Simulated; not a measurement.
# TaRu2: rattling a relaxed structure

It was reached by relaxing an invented guess, and it needn't be the stable form of this composition.

Theory: DFT PBE, scalar-relativistic, plane waves, PAW. Cutoff 420 eV; k points 14×14×14 on the computed 3-atom cell (Γ-centred); Gaussian smearing, width 0.10 eV; no spin polarisation.

The cell below (3 atoms, space group Fm-3m (No. 225)) is relaxed within its symmetry.

```
CELL_PARAMETERS angstrom
0.00000 2.99006 2.99006
2.99006 0.00000 2.99006
2.99006 2.99006 0.00000
ATOMIC_POSITIONS crystal
Ta 0.00000 0.00000 0.00000
Ru 0.25000 0.25000 0.25000
Ru 0.75000 0.75000 0.75000
```

For the test a repeat of it with 6 atoms (edges 4.23, 4.23, 7.32 Å) was strained at random (σ = 1.5 % a component), the atoms were moved at random (σ = 0.10 Å), and all was relaxed again on a coarse 6×6×6 mesh (in the run’s order of axes) with 0.20 eV smearing, with no symmetry imposed.

Spin–orbit coupling, which can matter for Ta, is left out.

**Question.** Is the structure stable against such a distortion?

**Answer.** It returns, within 1 meV/atom of the unmoved cell on that mesh and with the same symmetry when read at 0.1 Å (C2/c at 0.01 Å, so small strains and shifts remain). No instability shows in this cell; modes of other wave vectors, which need another repeat, aren't tested. Another cell of TaRu2 relaxed alike, in Fd-3m, lies 0.41 eV/atom lower, so this cell isn't the stable form at this level.

Wall-clock times, where recorded: PBE single point (6 atoms), 17 s; PBE cell relaxation (3 runs, 3 to 6 atoms), 33 s to 9.2 min each. They ran on one thread of Intel Xeon at 2.5 GHz (Skylake/Cascade Lake). Launch command: `dft run input.yaml --threads 1 --pin off --max-ram 2560MiB --backend cpu --events-out ev --progress --plain --runs-dir out`. Each time covers all that its run computed. The hosts were shared, so the times are rough. The program was a development build.
